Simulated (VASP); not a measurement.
# SnTe (Fm-3m) in VASP: single point with PBE

Aim: the single point of SnTe with PBE.

Everything below comes from runs of VASP 6.6.1. Logs are shortened: lines on timing, memory, paths and dates and some standing lists are left out, and cuts for length are marked.

**Experimental background.**

A printed reference work, textbook reports, for a bulk crystal of SnTe at 300 K: band gap 0.18 eV (direct).

How close the calculation comes is told below.

### 1 The cell of the first run

The structure is cubic, space group Fm-3m (No. 225). Conventional cell: a = 6.411 Å, b = 6.411 Å, c = 6.411 Å, α = 90.00°, β = 90.00°, γ = 90.00°. Within 4.2 Å of Sn (site symmetry m-3m) lie 6 Te at 3.21 Å. Within 4.2 Å of Te (site symmetry m-3m) lie 6 Sn at 3.21 Å.

### 2 Single point, PBE

Input file INCAR:

```
ALGO     = Normal         # electronic algorithm
EDIFF    = 1E-6           # SCF threshold, eV
ENCUT    = 500            # plane-wave cutoff, eV
GGA      = PE             # functional
GGA_COMPAT= F            
ISIF     = 2              # what is computed and relaxed
ISMEAR   = 0              # smearing method
LASPH    = T              # aspherical terms in the spheres
LCHARG   = F              # write CHGCAR
LREAL    = F              # projectors in reciprocal space
LWAVE    = F              # write WAVECAR
NBANDS   = 17             # bands
NELM     = 120            # most SCF steps
PREC     = Accurate       # precision mode
SIGMA    = 0.01           # smearing width, eV
```

Input file KPOINTS:

```
k-points
0
Gamma
  10 10 10
```

Input file POSCAR:

```
SnTe
1.0
    0.0000000000      3.2054575693      3.2054575693
    3.2054575693      0.0000000000      3.2054575693
    3.2054575693      3.2054575693      0.0000000000
Sn Te
1 1
Direct
    0.0000000000      0.0000000000      0.0000000000
    0.5000000000      0.5000000000      0.5000000000
```

Potentials or basis: VASP PAW PBE potentials, release 64 (Sn_d, Te).

Launch:

```console
$ cat potpaw_PBE.64/Sn_d/POTCAR potpaw_PBE.64/Te/POTCAR > POTCAR
$ mpirun -np 1 vasp_std > vasp.out
```

OUTCAR:

```text
EDIFF = 1E-6
   ENCUT = 500
   GGA = PE
   ISIF = 2
   ISMEAR = 0
   LASPH = T
   LREAL = F
   NELM = 120
   PREC = Accurate

 ion  position               nearest neighbor table
   1  0.000  0.000  0.000-   2 3.21   2 3.21   2 3.21   2 3.21   2 3.21   2 3.21
   2  0.500  0.500  0.500-   1 3.21   1 3.21   1 3.21   1 3.21   1 3.21   1 3.21

  LATTYP: Found a face centered cubic cell.
 ALAT       =     6.4109151386

  Lattice vectors:

 A1 = (   0.0000000000,   3.2054575693,   3.2054575693)
 A2 = (   3.2054575693,   0.0000000000,   3.2054575693)
 A3 = (   3.2054575693,   3.2054575693,   0.0000000000)

Analysis of symmetry for initial positions (statically):
=====================================================================
 Subroutine PRICEL returns:
 Original cell was already a primitive cell.

 Routine SETGRP: Setting up the symmetry group for a
 face centered cubic supercell.

 Subroutine GETGRP returns: Found 48 space group operations
 (whereof 48 operations were pure point group operations)
 out of a pool of 48 trial point group operations.

The static configuration has the point symmetry O_h .

Analysis of symmetry for dynamics (positions and initial velocities):
=====================================================================
 Subroutine PRICEL returns:
 Original cell was already a primitive cell.

 Routine SETGRP: Setting up the symmetry group for a
 face centered cubic supercell.

 Subroutine GETGRP returns: Found 48 space group operations
 (whereof 48 operations were pure point group operations)
 out of a pool of 48 trial point group operations.

The dynamic configuration has the point symmetry O_h .

 Subroutine INISYM returns: Found 48 space group operations
 (whereof 48 operations are pure point group operations),
 and found     1 'primitive' translations

----------------------------------------------------------------------------------------

                                     Primitive cell

  volume of cell :      65.8719

  direct lattice vectors                    reciprocal lattice vectors
     0.000000000  3.205457569  3.205457569    -0.155983971  0.155983971  0.155983971
     3.205457569  0.000000000  3.205457569     0.155983971 -0.155983971  0.155983971
     3.205457569  3.205457569  0.000000000     0.155983971  0.155983971 -0.155983971

  length of vectors
     4.533201568  4.533201568  4.533201568     0.270172163  0.270172163  0.270172163

  position of ions in fractional coordinates (direct lattice)
     0.000000000  0.000000000  0.000000000
     0.500000000  0.500000000  0.500000000

  ion indices of the primitive-cell ions
   primitive index   ion index
                 1           1
                 2           2

----------------------------------------------------------------------------------------

 KPOINTS: k-points

Automatic generation of k-mesh.
 Grid dimensions read from file:
 generate k-points for:   10   10   10

 Generating k-lattice:

  Cartesian coordinates                     Fractional coordinates (reciprocal lattice)
    -0.015598397  0.015598397  0.015598397     0.100000000  0.000000000  0.000000000
     0.015598397 -0.015598397  0.015598397     0.000000000  0.100000000  0.000000000
     0.015598397  0.015598397 -0.015598397     0.000000000  0.000000000  0.100000000

  Length of vectors
     0.027017216  0.027017216  0.027017216

  Shift w.r.t. Gamma in fractional coordinates (k-lattice)
     0.000000000  0.000000000  0.000000000

 Subroutine IBZKPT returns following result:
 ===========================================

 Found     47 irreducible k-points:

 Following reciprocal coordinates:
            Coordinates               Weight
  0.000000  0.000000  0.000000      1.000000
  0.100000  0.000000  0.000000      8.000000
  0.200000  0.000000  0.000000      8.000000
  0.300000  0.000000  0.000000      8.000000
  0.400000  0.000000  0.000000      8.000000
  0.500000  0.000000  0.000000      4.000000
[... 16 lines left out ...]
  0.300000  0.300000  0.000000      6.000000
  0.400000  0.300000  0.000000     24.000000
 [... further k-points ...]
   k-points           NKPTS =     47   k-points in BZ     NKDIM =     47   number of bands    NBANDS=     17
   number of dos      NEDOS =    301   number of ions     NIONS =      2
   total plane-waves  NPLWV =  46656
   dimension x,y,z NGX =    36 NGY =   36 NGZ =   36
   dimension x,y,z NGXF=    72 NGYF=   72 NGZF=   72
   ions per type =               1   1
   NGX,Y,Z   is equivalent  to a cutoff of  13.20, 13.20, 13.20 a.u.
   NGXF,Y,Z  is equivalent  to a cutoff of  26.40, 26.40, 26.40 a.u.
 SYSTEM =  unknown system
   PREC   = accura    normal or accurate (medium, high low for compatibility)
   ISTART =      0    job   : 0-new  1-cont  2-samecut
   ICHARG =      2    charge: 1-file 2-atom 10-const
   ISPIN  =      1    spin polarized calculation?
   LNONCOLLINEAR =      F non collinear calculations
   LSORBIT =      F    spin-orbit coupling
   LASPH  =      T    aspherical Exc in radial PAW
   ENCUT  =  500.0 eV  36.75 Ry    6.06 a.u.   8.27  8.27  8.27*2*pi/ulx,y,z
   NELM   =    120;   NELMIN=  2; NELMDL= -5     # of ELM steps
   EDIFF  = 0.1E-05   stopping-criterion for ELM
   LREAL  =      F    real-space projection
   EDIFFG = 0.1E-04   stopping-criterion for IOM
   NSW    =      0    number of steps for IOM
   IBRION =     -1    ionic relax: 0-MD 1-quasi-New 2-CG
   NFREE  =      0    steps in history (QN), initial steepest desc. (CG)
   ISIF   =      2    stress and relaxation
   ISYM   =      2    0-nonsym 1-usesym 2-fastsym
   POTIM  = 0.5000    time-step for ionic-motion
   TEBEG  =    0.0;   TEEND  =   0.0 temperature during run
   PSTRESS=    0.0 pullay stress
   NELECT =      20.0000    total number of electrons
   NUPDOWN=      -1.0000    fix difference up-down
   EMIN   =  10.00;   EMAX   =-10.00  energy-range for DOS
   EFERMI =   0.00;   METHOD = LEGACY
   ISMEAR =     0;   SIGMA  =   0.01  broadening in eV -4-tet -1-fermi 0-gaus
   EFERMI_NEDOS =   21; number of points for ismear=-14 and -15
   IALGO  =     38    algorithm
   IMIX   =      4    mixing-type and parameters
     AMIX     =   0.40;   BMIX     =  1.00
     AMIX_MAG =   1.60;   BMIX_MAG =  1.00
  volume/ion in A,a.u.               =      32.94       222.26
  Fermi-wavevector in a.u.,A,eV,Ry     =   1.100318  2.079299 16.472563  1.210699
  Thomas-Fermi vector in A             =   2.236727
   LORBIT       =      0    0 simple, 1 ext, 2 COOP (PROOUT), +10 PAW based schemes
   GGA     = PE    functional components
   LHFCALC =     F    Hartree Fock is set to
   AEXX    =    0.0000 exact exchange contribution
   IVDW    =     0    specifies the selected vdW correction
   LEPSILON=     F    determine dielectric tensor
   LRPA    =     F    only Hartree local field effects (RPA)
 non-spin polarized calculation
 Gauss-broadening in eV      SIGMA  =   0.01
  energy-cutoff  :      500.00
  volume of cell :       65.87
 maximum number of plane-waves:      1695
 NGX is ok and might be reduce to    36

 number of electron      20.0000005 magnetization

 Free energy of the ion-electron system (eV)
  ---------------------------------------------------
  ext. energy  EPLUGINS =         0.00000000
  ---------------------------------------------------
  free energy    TOTEN  =        -7.56495436 eV

  energy without entropy =       -7.56495432  energy(sigma->0) =       -7.56495434

 E-fermi :   6.3461     XC(G=0):  -9.2637

 val. band max:        6.3197428754   @ k =   0.5000   0.0000   0.0000
 cond. band min:       6.3725480031   @ k =   0.5000   0.0000   0.0000
 fundamental gap:      0.0528051277
 Fermi energy:         6.3461454805

 k-point     1 :       0.0000    0.0000    0.0000
  band No.  band energies     occupation
      1     -15.5594      2.00000
      2     -15.5594      2.00000
      3     -15.5564      2.00000
      4     -15.5564      2.00000
      5     -15.5564      2.00000
      6      -6.1041      2.00000
[... 9 lines left out ...]
     16      11.1708      0.00000
     17      13.1496      0.00000

 k-point     2 :       0.1000    0.0000    0.0000
  band No.  band energies     occupation
      1     -15.5597      2.00000
      2     -15.5597      2.00000
      3     -15.5563      2.00000
      4     -15.5559      2.00000
      5     -15.5559      2.00000
      6      -6.0261      2.00000
[... 9 lines left out ...]
     16      11.3700      0.00000
     17      13.7551      0.00000

 k-point     3 :       0.2000    0.0000    0.0000
  band No.  band energies     occupation
      1     -15.5606      2.00000
      2     -15.5606      2.00000
      3     -15.5559      2.00000
      4     -15.5546      2.00000
      5     -15.5546      2.00000
      6      -5.8014      2.00000
[... 9 lines left out ...]
     16      11.9288      0.00000
     17      15.1250      0.00000

 k-point     4 :       0.3000    0.0000    0.0000
  band No.  band energies     occupation
      1     -15.5619      2.00000
      2     -15.5619      2.00000
      3     -15.5555      2.00000
      4     -15.5527      2.00000
      5     -15.5527      2.00000
      6      -5.4666      2.00000
[... 9 lines left out ...]
     16      12.8107      0.00000
     17      16.7676      0.00000

 k-point     5 :       0.4000    0.0000    0.0000
  band No.  band energies     occupation
      1     -15.5630      2.00000
      2     -15.5630      2.00000
      3     -15.5551      2.00000
      4     -15.5512      2.00000
      5     -15.5512      2.00000
      6      -5.1167      2.00000
[... 9 lines left out ...]
     16      13.9735      0.00000
     17      16.0483      0.00000

 k-point     6 :       0.5000    0.0000    0.0000
  band No.  band energies     occupation
      1     -15.5634      2.00000
      2     -15.5634      2.00000
      3     -15.5550      2.00000
      4     -15.5507      2.00000
      5     -15.5507      2.00000
      6      -4.9502      2.00000
[... 9 lines left out ...]
     16      15.1186      0.00000
     17      15.1186      0.00000

 k-point     7 :       0.1000    0.1000    0.0000
  band No.  band energies     occupation
      1     -15.5604      2.00000
      2     -15.5590      2.00000
      3     -15.5567      2.00000
      4     -15.5556      2.00000
      5     -15.5556      2.00000
      6      -6.0003      2.00000
[... 9 lines left out ...]
     16      11.7063      0.00000
     17      13.2621      0.00000

 k-point     8 :       0.2000    0.1000    0.0000
  band No.  band energies     occupation
      1     -15.5616      2.00000
      2     -15.5592      2.00000
      3     -15.5566      2.00000
      4     -15.5546      2.00000
      5     -15.5543      2.00000
      6      -5.8251      2.00000
[... 9 lines left out ...]
     16      12.3292      0.00000
     17      13.9855      0.00000
[... 203 lines left out ...]
      1     -15.5661      2.00000
      2     -15.5605      2.00000
      3     -15.5552      2.00000
      4     -15.5514      2.00000
      5     -15.5499      2.00000
      6      -4.8770      2.00000
[... 9 lines left out ...]
     16      15.2851      0.00000
     17      15.8731      0.00000

 k-point    20 :      -0.4000    0.2000    0.0000
  band No.  band energies     occupation
      1     -15.5652      2.00000
      2     -15.5616      2.00000
      3     -15.5540      2.00000
      4     -15.5518      2.00000
      5     -15.5505      2.00000
      6      -4.8289      2.00000
[... 9 lines left out ...]
     16      13.9571      0.00000
     17      16.5871      0.00000

 k-point    21 :      -0.3000    0.2000    0.0000
  band No.  band energies     occupation
      1     -15.5636      2.00000
      2     -15.5622      2.00000
      3     -15.5541      2.00000
      4     -15.5519      2.00000
      5     -15.5518      2.00000
      6      -5.0420      2.00000
[... 9 lines left out ...]
     16      14.2673      0.00000
     17      15.4914      0.00000

 k-point    22 :      -0.2000    0.2000    0.0000
  band No.  band energies     occupation
      1     -15.5622      2.00000
      2     -15.5619      2.00000
      3     -15.5550      2.00000
      4     -15.5533      2.00000
      5     -15.5521      2.00000
      6      -5.3598      2.00000
[... 9 lines left out ...]
     16      14.3016      0.00000
     17      14.7448      0.00000

 k-point    23 :       0.3000    0.3000    0.0000
  band No.  band energies     occupation
      1     -15.5674      2.00000
      2     -15.5583      2.00000
      3     -15.5569      2.00000
      4     -15.5509      2.00000
      5     -15.5509      2.00000
      6      -5.2804      2.00000
[... 9 lines left out ...]
     16      14.8278      0.00000
     17      14.8348      0.00000

 k-point    24 :       0.4000    0.3000    0.0000
  band No.  band energies     occupation
      1     -15.5689      2.00000
      2     -15.5582      2.00000
      3     -15.5570      2.00000
      4     -15.5499      2.00000
      5     -15.5496      2.00000
      6      -5.0313      2.00000
[... 9 lines left out ...]
     16      15.4040      0.00000
     17      15.8561      0.00000

 [... further k-points ...]
[... 5 lines left out ...]
  --------------------------------------------------------------------------------------
  -------------------------------------------------------------------------------------
  Total       -0.0249622     -0.0249622     -0.0249622      0.0000000      0.0000000      0.0000000
  in kB       -0.6071455     -0.6071455     -0.6071455      0.0000000      0.0000000      0.0000000
  external PRESSURE =      -0.6071455 kB  Pullay stress =       0.0000000 kB

 VOLUME and BASIS-vectors are now :
 -----------------------------------------------------------------------------
  energy-cutoff  :      500.00
  volume of cell :       65.87
      direct lattice vectors                 reciprocal lattice vectors
     0.000000000  3.205457569  3.205457569    -0.155983971  0.155983971  0.155983971
     3.205457569  0.000000000  3.205457569     0.155983971 -0.155983971  0.155983971
     3.205457569  3.205457569  0.000000000     0.155983971  0.155983971 -0.155983971

 POSITION                                       TOTAL-FORCE (eV/Angst)
 -----------------------------------------------------------------------------------
      0.00000      0.00000      0.00000         0.000000     -0.000000     -0.000000
      3.20546      3.20546      3.20546        -0.000000      0.000000      0.000000
 -----------------------------------------------------------------------------------
    total drift:                               -0.000000      0.000000      0.000000

  FREE ENERGIE OF THE ION-ELECTRON SYSTEM (eV)
  ---------------------------------------------------
  free  energy   TOTEN  =        -7.5649543599 eV

  energy  without entropy=       -7.5649543175  energy(sigma->0) =       -7.56495434
```

Wall time 56 s (1 thread of Intel Xeon 8481C, shared host); peak memory 0.23 GiB.

Results:

```yaml
Free_energy: -7.5650 eV
Pressure: -0.1 GPa
Band_gap_on_the_k_mesh: 0.05 eV
```

Caveat: semilocal functionals underestimate gaps, and a narrow one can read as zero; spin-orbit coupling is left out, which moves the levels of the heavy elements.

### 3 Comparison with measurements

Step 2. A measured gap of SnTe is 0.18 eV (direct; 300 K; a printed reference work, textbook); the calculated 0.05 eV misses it by -0.13 eV. Spin-orbit coupling on Sn, Te is left out. The value is that of PBE on a finite k mesh, which can miss the band edges, without temperature or zero-point motion. Semilocal functionals fall short of measured gaps as a rule.
